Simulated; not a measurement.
## Structures of AsRu3: which is lowest?

Plane-wave DFT with scalar-relativistic PAW potentials, cutoff 420 eV, Γ-centred meshes chosen by cell and gap, Gaussian smearing with energies taken to zero width. Every cell was relaxed (cell and atoms) in a run of its own, within the symmetry of its start. Functional: PBE.

Relaxed structures (starts from databases or built by putting these elements on another compound's sites):
A. Pmmn, 8 atoms in the computed cell, a = 4.290 Å, b = 5.571 Å, c = 4.720 Å; sites (symmetry × multiplicity) As mm2 × 2, Ru m.. × 4 + mm2 × 2; start: built
B. Fm-3m, 4 atoms in the computed cell, a = 6.120 Å; sites (symmetry × multiplicity) As m-3m × 4, Ru -43m × 8 + m-3m × 4; start: built
C. Pm-3m, 4 atoms in the computed cell, a = 3.846 Å; sites (symmetry × multiplicity) As m-3m × 1, Ru 4/mm.m × 3; start: built
D. Pm-3n, 8 atoms in the computed cell, a = 4.880 Å; sites (symmetry × multiplicity) As m-3. × 2, Ru -4m.2 × 6; start: built

Task: Rank them by energy. Could pressure change the order?

Result:
```csv
structure,group,E − E(lowest) (meV/atom),V (Å³/atom),gap on mesh (eV)
A,Pmmn,0.0,14.10,0.00
C,Pm-3m,147,14.22,0.00
B,Fm-3m,169,14.33,0.00
D,Pm-3n,361,14.53,0.00
```

A is lowest, 147 meV/atom under C. The lowest is also the densest of these, so pressure wouldn't bring one of the others in at first order. Other structures may lie lower than all of these, and vibrations aren't counted.

Cost: 4 timed runs behind this (PBE cell relaxation; inputs of 4 to 8 atoms) took 24 s to 7.2 min of wall time each, on one thread (processor not recorded). The program was a development build.
